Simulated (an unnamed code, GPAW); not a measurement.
**Geometry or basis: what sets the conductance of a Li chain with a Na atom bridging one bond**

How well does a Li chain with a Na atom bridging one bond conduct once its atoms have relaxed, and how much do cheaper levels lose?

Method: unnamed-code plane waves; relaxation of the junction with the lead ends held, in the first sound run; inputs show where later runs differ, in GPAW 26.7.0 and the unnamed code.

Report form: the programs' logs are mostly left out.

## 1. The structure

The cell holds 13 atoms: 12 Li and 1 Na. Cell: a = 9.000 Å, b = 9.000 Å, c = 35.600 Å, α = 90.0°, β = 90.0°, γ = 90.0°. Regions: left lead, 6 atoms (6 Li); channel, 1 atom (1 Na); right lead, 6 atoms (6 Li). Vacuum lies along a and b. The structure is stacked along c, and the current runs across the ab planes.

## 2. Relaxing the atoms

Transmission follows bond lengths closely, so the atoms between the held lead ends are relaxed first, from a slightly shaken start that lets symmetry break.

input.yaml

```yaml
crystal:
  lattice:
    - [9.0, 0.0, 0.0]
    - [0.0, 9.0, 0.0]
    - [0.0, 0.0, 35.6]
  atoms:
    - { symbol: Li, position: [0.5, 0.5, 0.0414325843] }
    - { symbol: Li, position: [0.5, 0.5, 0.1242977528] }
    - { symbol: Li, position: [0.5, 0.5, 0.2071629213] }
    - { symbol: Li, position: [0.5, 0.5, 0.2900280899] }
    - { symbol: Li, position: [0.5060891885, 0.4897388936, 0.3737006157] }
    - { symbol: Li, position: [0.5002321241, 0.5043941667, 0.4560833954] }
    - { symbol: Na, position: [0.8054089191, 0.5001058125, 0.4995649752] }
    - { symbol: Li, position: [0.5019349497, 0.5014403562, 0.5439408657] }
    - { symbol: Li, position: [0.4991756539, 0.5023981356, 0.6277002663] }
    - { symbol: Li, position: [0.5, 0.5, 0.7099719101] }
    - { symbol: Li, position: [0.5, 0.5, 0.7928370787] }
    - { symbol: Li, position: [0.5, 0.5, 0.8757022472] }
    - { symbol: Li, position: [0.5, 0.5, 0.9585674157] }
kpoints:
  mp_grid: { grid: [1, 1, 2] }
hamiltonian:
  xc: pbe
scf:
  occupations: { method: fermi_dirac, width: 0.1 }
relax:
  f_tol: 0.03
  max_steps: 80
  constraints: [{ sites: [0, 1, 2, 3, 9, 10, 11, 12] }]
```

The run is started by

```sh
> dft run input.yaml --threads 4 --pin off --max-ram 8192MiB --backend cpu --events-out ev --progress --plain --runs-dir out
```

The job ended after 68 s (4 threads of Arm Neoverse N1, shared host; peak memory 2 GiB).

Step by step:

```
step  energy less that of the first step (eV)  largest force component (eV/Å)
   1                                   0.0000                          0.0470
   2                                  -0.0176                          0.0662
   3                                  -0.0479                          0.0856
   4                                  -0.0881                          0.0900
   5                                  -0.1366                          0.0811
   6                                  -0.1785                          0.0701
   7                                  -0.2036                          0.0590
   8                                  -0.2192                          0.0198
   9                                  -0.2192                          0.0196
  10                                  -0.2211                          0.0172
  11                                  -0.2219                          0.0088
  12                                  -0.2221                          0.0031
```

The atoms that moved most (Å):

```
atom      dx      dy      dz  length
 Li5   1.235   0.010  -0.046   1.236
 Li9   1.072  -0.100  -0.146   1.087
 Na7  -0.985  -0.135  -0.133   1.003
 Li6  -0.591   0.033  -0.643   0.874
 Li8  -0.644   0.049   0.318   0.720
```

This step gave:

* free energy: -3930.4660 eV
* smearing term TS: 0.2498 eV
* symmetry operations: 1

The relaxation lowered the energy of the cell by 0.222 eV.

## 3. Plane-wave reference (PBE)

A plane-wave run comes first: its basis does not favour the atoms, so it serves as the reference for the orbital bases.

This step: unnamed-code plane waves; Landauer transmission by layers, zero bias (unnamed code).

input.yaml

```yaml
crystal:
  lattice:
    - [9.0, 0.0, 0.0]
    - [0.0, 9.0, 0.0]
    - [0.0, 0.0, 35.6]
  atoms:
    - { symbol: Li, position: [0.5, 0.5, 0.0414325843] }
    - { symbol: Li, position: [0.5, 0.5, 0.1242977528] }
    - { symbol: Li, position: [0.5, 0.5, 0.2071629213] }
    - { symbol: Li, position: [0.5, 0.5, 0.2900280899] }
    - { symbol: Li, position: [0.6433017503, 0.4908053073, 0.3724115405] }
    - { symbol: Li, position: [0.4346069702, 0.5081080933, 0.4380094466] }
    - { symbol: Na, position: [0.6959572938, 0.4851133431, 0.4958155558] }
    - { symbol: Li, position: [0.430371794, 0.5069232801, 0.5528632211] }
    - { symbol: Li, position: [0.6183201209, 0.4912678699, 0.6236063639] }
    - { symbol: Li, position: [0.5, 0.5, 0.7099719101] }
    - { symbol: Li, position: [0.5, 0.5, 0.7928370787] }
    - { symbol: Li, position: [0.5, 0.5, 0.8757022472] }
    - { symbol: Li, position: [0.5, 0.5, 0.9585674157] }
kpoints:
  mp_grid: { grid: [1, 1, 2] }
hamiltonian:
  xc: pbe
scf:
  occupations: { method: fermi_dirac, width: 0.1 }
output:
  transmission:
    leads: [[0, 1]]
    e_range: [-2, 2]
    de: 0.025
    kmesh: [1, 1]
    reduced_basis: true
  write_potential: true
  write_density: true
  volumetric_format: npy
  elf: true
```

Wall time 68 s (4 threads); peak memory 2 GiB; 4.1 min of CPU time.

Numbers from this step:

```yaml
free_energy: -3930.4661 eV
lead_level: 0 eV from the Fermi level
transmission_at_the_fermi_level_one_spin: 0.9869
open_channels_of_the_lead_at_the_fermi_level_one_spin: 1
step_of_the_potential_along_the_lead: 9.8 meV
offset_of_the_lead: 0 Å
filling_of_the_lead_less_its_bulk_value_in_size: 9.9 meV
conductance: 0.9862 G₀
```

One spin. The transmission, zone mean by energy, zero at the Fermi level:

energy (eV), transmission, zone mean and a bar:
```
   -2.000       0.00 
   -1.900       0.00 
   -1.800       0.00 
   -1.700       0.00 
   -1.600       0.00 
   -1.500       0.00 
   -1.400       0.00 
   -1.300       0.00 
   -1.200       0.00 
   -1.100       0.00 
   -1.000       0.00 
   -0.900       0.00 
   -0.800       0.00 
   -0.700       0.81 ###############
   -0.600       0.90 ################
   -0.500       0.94 #################
   -0.400       0.97 #################
   -0.300       0.99 ##################
   -0.200       1.00 ##################
   -0.175       1.00 ##################
   -0.100       1.00 ##################
    0.000       0.99 ##################
    0.100       0.97 #################
    0.200       0.95 #################
    0.300       0.93 #################
    0.400       0.92 ################
    0.500       0.92 ################
    0.600       0.92 ################
    0.700       0.68 ############
    0.800       0.93 #################
    0.900       0.94 #################
    1.000       0.91 ################
    1.100       0.88 ################
    1.200       0.94 #################
    1.250       1.00 ##################
    1.300       0.26 #####
    1.400       0.00 
    1.500       0.51 #########
    1.600       0.84 ###############
    1.700       0.85 ###############
    1.800       0.94 #################
    1.900       1.24 ######################
    2.000       1.68 ##############################
```

One spin. Table of open channels, zone mean by energy, zero at the Fermi level:

```
energy (eV)  open channels, zone mean
     -0.800                         0
     -0.700                         1
     -0.600                         1
     -0.500                         1
     -0.400                         1
     -0.300                         1
     -0.200                         1
     -0.100                         1
      0.000                         1
      0.100                         1
      0.200                         1
      0.300                         1
      0.400                         1
      0.500                         1
      0.600                         1
      0.700                         1
      0.800                         1
      0.900                         1
      1.000                         1
      1.100                         1
      1.200                         1
      1.300                         1
      1.400                         0
      1.500                         2
      1.600                         2
      1.700                         2
      1.800                         2
      1.900                         2
      2.000                         2
```

Crystal 0, spin -, k parallel (0, 0); distinct values, listed up to 1.5 1/Å. Im kz of the slowest decaying states against energy, zero at the Fermi level:

```
energy (eV)  decay 1 (Å⁻¹)  decay 2 (Å⁻¹)  decay 3 (Å⁻¹)  decay 4 (Å⁻¹)
     -2.000          0.642          0.961           1.18           1.21
     -1.800          0.589          0.933           1.15           1.19
     -1.600          0.529          0.904           1.13           1.16
     -1.400          0.461          0.875           1.10           1.14
     -1.200          0.380          0.844           1.08           1.12
     -1.000          0.275          0.812           1.05           1.09
     -0.800         0.0754          0.779           1.02           1.07
     -0.600          0.744          0.997           1.05           1.19
     -0.400          0.707          0.968           1.02           1.17
     -0.200          0.669          0.939          0.994           1.14
      0.000          0.628          0.908          0.967           1.12
      0.200          0.584          0.877          0.940           1.10
      0.400          0.537          0.844          0.911           1.07
      0.600          0.485          0.810          0.882           1.05
      0.800          0.427          0.774          0.852           1.02
      1.000          0.359          0.737          0.821          0.996
      1.200          0.275          0.697          0.788          0.970
      1.400         0.0458          0.149          0.655          0.754
      1.600          0.137          0.610          0.718          0.914
      1.800          0.178          0.561          0.681          0.885
      2.000          0.204          0.507          0.641          0.855
```

Crystal 0, spin -, k parallel (0, 0). The Re kz of states that move upwards by energy, zero at the Fermi level:

```
energy (eV)  channel 1 (Å⁻¹)  channel 2 (Å⁻¹)
     -0.800                -                -
     -0.700            0.172                -
     -0.600            0.256                -
     -0.500            0.318                -
     -0.400            0.371                -
     -0.300            0.418                -
     -0.200            0.460                -
     -0.100            0.499                -
      0.000            0.536                -
      0.100            0.571                -
      0.200            0.605                -
      0.300            0.637                -
      0.400            0.669                -
      0.500            0.700                -
      0.600            0.731                -
      0.700            0.761                -
      0.800            0.792                -
      0.900            0.823                -
      1.000            0.855                -
      1.100            0.890                -
      1.200            0.929                -
      1.300            0.977                -
      1.400                -                -
      1.500           0.0660           0.0660
      1.600            0.176            0.176
      1.700            0.240            0.240
      1.800            0.291            0.291
      1.900            0.333            0.333
      2.000            0.371            0.371
```

The electrostatic potential energy of an electron (with the applied field's), less the Fermi level, planar mean oscillates, so the rows of the table below give means over windows of 2.82 Å about each position, cut where the curve ends. Its maxima inside the range that stand out by 2 % of the span (Å: eV): 3.0: 3.22, 5.9: 3.19, 8.8: 3.15, 11.7: 2.89, 14.4: 2.45, 16.5: 2.06, 18.8: 2.05, 21.1: 2.59, 23.9: 2.98, 26.8: 3.17, 29.7: 3.20, 32.6: 3.22. Its minima: 1.5: 2.41, 4.5: 2.40, 7.4: 2.38, 10.4: 2.22, 13.3: 1.98, 15.6: 1.68, 17.7: 1.08, 19.6: 1.70, 22.1: 2.05, 25.2: 2.26, 28.2: 2.39, 31.1: 2.41, 34.1: 2.41.

Table of electrostatic potential energy of an electron (with the applied field's), less the Fermi level, planar mean by z; means over each step:

```
z (Å)  electrostatic potential energy of an electron (with the applied field's), less the Fermi level, planar mean (eV)
 1.41                                                                                                              2.88
 4.23                                                                                                              2.87
 7.05                                                                                                              2.85
 9.87                                                                                                              2.73
12.69                                                                                                              2.48
15.51                                                                                                              2.06
18.33                                                                                                              1.69
21.15                                                                                                              2.28
23.97                                                                                                              2.70
26.79                                                                                                              2.86
29.61                                                                                                              2.90
32.43                                                                                                              2.91
35.25                                                                                                              2.79
```

The valence density, planar mean oscillates, so the rows of the table below give means over windows of 2.97 Å about each position, cut where the curve ends. Its maxima inside the range that stand out by 2 % of the span (Å: e/Å³): 1.5: 0.0455, 4.5: 0.0453, 7.4: 0.0450, 10.4: 0.0444, 13.2: 0.0452, 15.6: 0.0471, 17.7: 0.144, 19.7: 0.0462, 22.2: 0.0452, 25.2: 0.0443, 28.2: 0.0450, 31.1: 0.0453, 34.1: 0.0455. Its minima: 3.6: 0.00466, 6.5: 0.00462, 8.2: 0.00481, 11.3: 0.00443, 14.1: 0.00590, 16.3: 0.00635, 18.8: 0.00627, 21.4: 0.00559, 24.3: 0.00421, 27.4: 0.00480, 29.1: 0.00461, 33.2: 0.00466.

Valence density, planar mean against z; means over each step:

```
z (Å)  valence density, planar mean (e/Å³)
 1.49                               0.0125
 4.46                               0.0125
 7.42                               0.0126
10.39                               0.0125
13.36                               0.0133
16.33                               0.0376
19.30                               0.0231
22.27                               0.0129
25.24                               0.0124
28.21                               0.0126
31.18                               0.0125
34.15                               0.0130
```

ELF in the ca plane at fractional y = 0.491, with atoms of Li and Na within 0.2 Å of it. It is the smooth field of the valence electrons, not physical close to the nuclei.

Values in units of 1e-1, 13 rows by 16 columns, each cell a mean:
```
0.7 1.0 2.0 3.1 2.6 2.5 2.4 2.8 3.3 3.2 2.9 1.9 2.0 2.1 2.5 2.2
2.1 2.8 5.4 6.6 4.7 5.4 5.7 4.7 1.3 0.8 3.3 4.4 4.8 4.5 5.5 5.8
5.7 6.0 8.3 8.7 2.7 5.8 8.6 4.9 1.2 2.0 2.2 7.4 8.0 4.6 7.3 8.8
8.8 8.2 9.4 7.0 2.3 2.6 9.6 5.0 3.6 4.6 2.2 9.0 7.5 0.7 3.8 9.7
9.7 5.9 8.1 6.2 7.3 3.8 9.7 6.8 2.8 4.0 3.9 9.5 5.7 7.3 3.4 9.8
8.6 2.5 3.1 8.4 2.1 4.5 8.0 6.4 3.7 2.5 6.6 7.1 7.1 4.0 3.6 8.0
7.3 6.3 3.7 9.6 8.2 9.3 3.0 2.8 8.4 9.3 3.1 2.9 8.3 5.5 8.0 6.3
9.2 1.7 2.2 9.5 9.3 9.1 3.8 5.4 7.6 9.6 3.5 6.4 6.8 9.4 9.4 7.5
9.8 6.7 5.7 7.9 8.1 9.1 1.3 0.9 8.8 9.7 2.2 0.8 7.8 8.8 7.9 8.0
9.1 7.4 4.8 4.3 5.1 6.8 2.8 3.0 8.4 8.7 4.8 2.3 7.4 6.5 4.5 4.9
6.3 4.3 2.1 1.6 2.1 3.0 1.8 2.4 5.4 6.0 3.6 2.3 3.9 3.1 1.7 1.9
2.2 1.3 0.7 0.7 1.0 1.2 1.0 1.4 2.8 3.2 2.0 1.3 1.5 1.2 0.8 0.7
0.6 0.5 0.6 1.0 1.1 1.1 1.0 1.4 2.5 2.8 1.8 1.1 1.0 1.0 0.9 0.7
```
Columns run along c (16.0 Å, from fractional 0.24 to 0.69 of the cell), rows up along a (9.0 Å). Atoms in or near the plane, at fractional coordinates: Li at (0.29, 0.50), Li at (0.37, 0.64), Li at (0.44, 0.43), Na at (0.50, 0.70), Li at (0.55, 0.43), Li at (0.62, 0.62).

Valence density in the ca plane at fractional y = 0.491, with atoms of Li and Na within 0.2 Å of it. It is the smooth field of the valence electrons, not physical close to the nuclei.

Values in units of 1e0 e/Å³, 13 rows by 16 columns, each cell a mean:
```
0.0 0.0 0.0 0.0 0.0 0.0 0.0 0.0 0.0 0.0 0.0 0.0 0.0 0.0 0.0 0.0
0.0 0.0 0.0 0.0 0.0 0.0 0.0 0.0 0.0 0.0 0.0 0.0 0.0 0.0 0.0 0.0
0.0 0.0 0.0 0.0 0.0 0.0 0.0 0.0 0.1 0.3 0.0 0.0 0.0 0.0 0.0 0.0
0.0 0.0 0.0 0.0 0.3 0.1 0.0 0.0 3.0 7.2 0.0 0.0 0.0 0.0 0.0 0.0
0.0 0.0 0.0 0.0 3.5 0.6 0.0 0.0 1.5 3.5 0.1 0.0 0.0 3.0 0.3 0.0
0.0 0.6 0.2 0.0 0.3 0.1 0.1 0.1 0.1 0.1 0.1 0.1 0.1 1.4 0.2 0.0
0.1 2.9 0.8 0.0 0.0 0.1 0.4 0.7 0.1 0.0 0.2 0.7 0.1 0.0 0.0 0.0
0.0 0.1 0.0 0.0 0.0 0.0 1.0 1.8 0.0 0.0 0.7 2.4 0.0 0.0 0.0 0.0
0.0 0.0 0.0 0.0 0.0 0.0 0.0 0.0 0.0 0.0 0.0 0.1 0.0 0.0 0.0 0.0
0.0 0.0 0.0 0.0 0.0 0.0 0.0 0.0 0.0 0.0 0.0 0.0 0.0 0.0 0.0 0.0
0.0 0.0 0.0 0.0 0.0 0.0 0.0 0.0 0.0 0.0 0.0 0.0 0.0 0.0 0.0 0.0
0.0 0.0 0.0 0.0 0.0 0.0 0.0 0.0 0.0 0.0 0.0 0.0 0.0 0.0 0.0 0.0
0.0 0.0 0.0 0.0 0.0 0.0 0.0 0.0 0.0 0.0 0.0 0.0 0.0 0.0 0.0 0.0
```
Columns run along c (16.0 Å, from fractional 0.24 to 0.69 of the cell), rows up along a (9.0 Å). Atoms in or near the plane, at fractional coordinates: Li at (0.29, 0.50), Li at (0.37, 0.64), Li at (0.44, 0.43), Na at (0.50, 0.70), Li at (0.55, 0.43), Li at (0.62, 0.62).

Electrostatic potential energy in the ca plane at fractional y = 0.491, with atoms of Li and Na within 0.2 Å of it. With pseudopotentials it is smooth inside the atoms' cores, unlike the true potential.

Ten even steps from '0' (-28 eV) to '9' (1 eV), each cell a mean:
```
99999999999999999999999999999999999999999999
99999999999999999999999999999999999999999999
99999999999999999999999988999999999999999999
99999999999999999999998888889999999999999999
99999999999988899999998766788999999999999999
99999999998877889999987521478999999988889999
99999999998744689999987200068999999877788999
99999999987300378999987200068999998741368999
99998899987200278999998521478999998610048999
99887788998511489999998877789999998610058998
98851158898877789888889988898888898853478998
88720027899988998864678999998756789887889987
88730037899999998610168999987301589999999998
99874468999999998500058999986100489999999998
99988889999999998621268999987301589999999999
99999999999999998776778999988766789999999999
99999999999999999888889999998888899999999999
99999999999999999988899999999888999999999999
99999999999999999999999999999999999999999999
99999999999999999999999999999999999999999999
99999999999999999999999999999999999999999999
99999999999999999999999999999999999999999999
99999999999999999999999999999999999999999999
99999999999999999999999999999999999999999999
```
Columns run along c (16.0 Å, from fractional 0.24 to 0.69 of the cell; values clipped at the 3rd and 97th percentile), rows up along a (9.0 Å). Atoms in or near the plane, at fractional coordinates: Li at (0.29, 0.50), Li at (0.37, 0.64), Li at (0.44, 0.43), Na at (0.50, 0.70), Li at (0.55, 0.43), Li at (0.62, 0.62).

T at the Fermi level is 0.987 of 1 open channels a spin.

(Continued in part 2 of 3.)

[Logs are printed without paths, hosts, clocks, repeated set-up lines and the standing remarks that a program may print on its own settings, such as how far it seeks lower states.]

[Hosts, paths, dates, database ids (printed as entryN), source tags and the programs' standing remarks are cut or masked in the printed files.]
